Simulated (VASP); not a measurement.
# PbTe, relaxation of the atoms: which settings are enough?

PbTe, P1 (no. 1), 8 atoms in the cell. PBE, relaxation of the atoms; PAW potentials Pb_d, Te (PBE set). VASP 6.6.1.

Wanted: energy within 1 meV/atom; two shortest distances of each atom within 0.01 Å.

POSCAR:
```
TePb
1.0
    6.4620000000      0.0000000000      0.0000000000
    0.0000000000      6.4620000000      0.0000000000
    0.0000000000      0.0000000000      6.4620000000
Pb Te
4 4
Direct
    0.0069160000      0.0044530000      0.0009580000
    0.4892390000      0.5053510000      0.0022010000
    0.4974540000      0.0018750000      0.5013240000
    0.0063640000      0.4959490000      0.5032770000
    0.4953150000      0.4938980000      0.4922470000
    0.0096310000     -0.0039300000      0.4942800000
   -0.0051730000      0.4928870000     -0.0024970000
    0.5002560000      0.0095180000      0.0082090000
```

The series start from Force threshold EDIFFG (eV/Å): -0.02; Electronic threshold EDIFF (eV): 1e-6; Relaxation method: conjugate gradient, POTIM 0.5; Mixing and least electronic steps: default. Each series keeps the choices made before it, and each single choice may use up half of a tolerance.

## Force threshold EDIFFG (eV/Å)

| Force threshold EDIFFG (eV/Å) | Energy less reference (meV/atom) | Two shortest distances of each atom, largest deviation (Å) |
|---|---|---|
| -0.1 | 0.7 | 0.026 |
| -0.05 | 0.5 | 0.021 |
| -0.03 | 0.1 | 0.011 |
| -0.02 | 0.1 | 0.007 |
| -0.01 | 0.0 | 0.001 |
| -0.005 | 0.0 | 0.001 |
| -0.002 (reference) | 0.0 | 0.000 |

Chosen: -0.01, the loosest value from which every tighter one stays within half of the tolerance.

## Electronic threshold EDIFF (eV)

| Electronic threshold EDIFF (eV) | Energy less reference (meV/atom) | Two shortest distances of each atom, largest deviation (Å) | Time (s) |
|---|---|---|---|
| 0.001 | 0.2 | 0.012 | 187 |
| 0.0001 | 0.1 | 0.008 | 187 |
| 1e-5 | 0.0 | 0.002 | 131 |
| 1e-6 | 0.0 | 0.001 | 136 |
| 1e-7 (reference) | 0.0 | 0.000 | 150 |

Chosen: 1e-5.

## Relaxation method

| Relaxation method | Energy less reference (meV/atom) | Two shortest distances of each atom, largest deviation (Å) | Time (s) |
|---|---|---|---|
| conjugate gradient, POTIM 0.5 | 0.0 | 0.000 | 131 |
| conjugate gradient, POTIM 0.2 | 0.0 | 0.003 | 138 |
| conjugate gradient, POTIM 1.0 | 0.0 | 0.001 | 162 |
| quasi-Newton, POTIM 0.5 | 0.1 | 0.005 | 106 |
| quasi-Newton, POTIM 0.3, 10 steps kept | 0.1 | 0.006 | 271 |
| quasi-Newton, POTIM 0.5, at least 5 electronic steps | 0.0 | 0.003 | 112 |
| damped dynamics, POTIM 0.2, SMASS 0.4 | 0.1 | 0.005 | 134 |
| damped dynamics, POTIM 0.4, SMASS 0.8 | 0.1 | 0.006 | 101 |
| velocity quench, POTIM 0.1 | 0.0 | 0.001 | 84 |

Chosen: velocity quench, POTIM 0.1, the fastest of those that stay within half of the tolerance.

## Mixing and least electronic steps

| Mixing and least electronic steps | Energy less reference (meV/atom) | Two shortest distances of each atom, largest deviation (Å) | SCF iterations | Time (s) |
|---|---|---|---|---|
| default | 0.0 | 0.000 | 55 | 84 |
| MAXMIX 40 | 0.0 | 0.001 | 52 | 76 |
| NELMIN 4 | 0.0 | 0.000 | 54 | 81 |
| NELMIN 4, MAXMIX 40 | 0.0 | 0.001 | 55 | 84 |
| ALGO Fast | 0.1 | 0.006 | 66 | 102 |

Chosen: default; no other choice that stays within half of the tolerance saves 30 % of the time.

## All choices together

| Input | Energy less reference (meV/atom) | Two shortest distances of each atom, largest deviation (Å) |
|---|---|---|
| program defaults (naive) | 0.4 | 0.016 |
| chosen settings | 0.0 | 0.003 |
| reference settings throughout | 0.0 | 0.000 |

The tolerance is met.

## The input

INCAR:
```
SYSTEM = TePb
PREC     = Normal         ! precision mode
ENCUT    = 300            ! plane-wave cutoff, eV
EDIFF    = 1E-5           ! SCF threshold, eV
ISMEAR   = 0              ! smearing method
SIGMA    = 0.05           ! smearing width, eV
LREAL    = .FALSE.        ! projectors in reciprocal space
LASPH    = .TRUE.         ! aspherical terms in the spheres
NELM     = 100            ! most SCF steps
ALGO     = Normal         ! electronic algorithm
LWAVE    = .FALSE.        ! write WAVECAR
LCHARG   = .FALSE.        ! write CHGCAR
IBRION   = 3              ! ionic algorithm
NSW      = 150            ! ionic steps
ISIF     = 2              ! what is computed and relaxed
EDIFFG   = -0.01          ! ionic threshold
POTIM    = 0.1            ! step
KPAR     = 8             
```

KPOINTS:
```
k-points
0
Gamma
  3 3 3
```

Commands:
```
cat potpaw_PBE.64/Pb_d/POTCAR potpaw_PBE.64/Te/POTCAR > POTCAR
mpirun -np 8 vasp_std > vasp.out
```

Limits: the start was distorted on purpose (atoms moved at random), so the space group given is the start's and not the crystal's.

The chosen input took VASP 6.6.1 84 s on 8 cores (Intel Xeon Platinum 8375C @ 2.90GHz (Ice Lake)), a shared host.

## An input that fails: ionic step far too long

VASP's message: internal error in: us.F  at line: 1398 internal ERROR SETYLM_AUG: -4 50 2740 52 -5 49 49 If you are not a developer, you should not encounter this problem. Please submit a bug report.

Changes against the starting input:
```
- NELM = 100
- IBRION = 2
- NSW = 150
- POTIM = 0.5
+ NELM = 60
+ IBRION = 3
+ NSW = 30
+ POTIM = 5.0
+ SMASS = 0.4
```
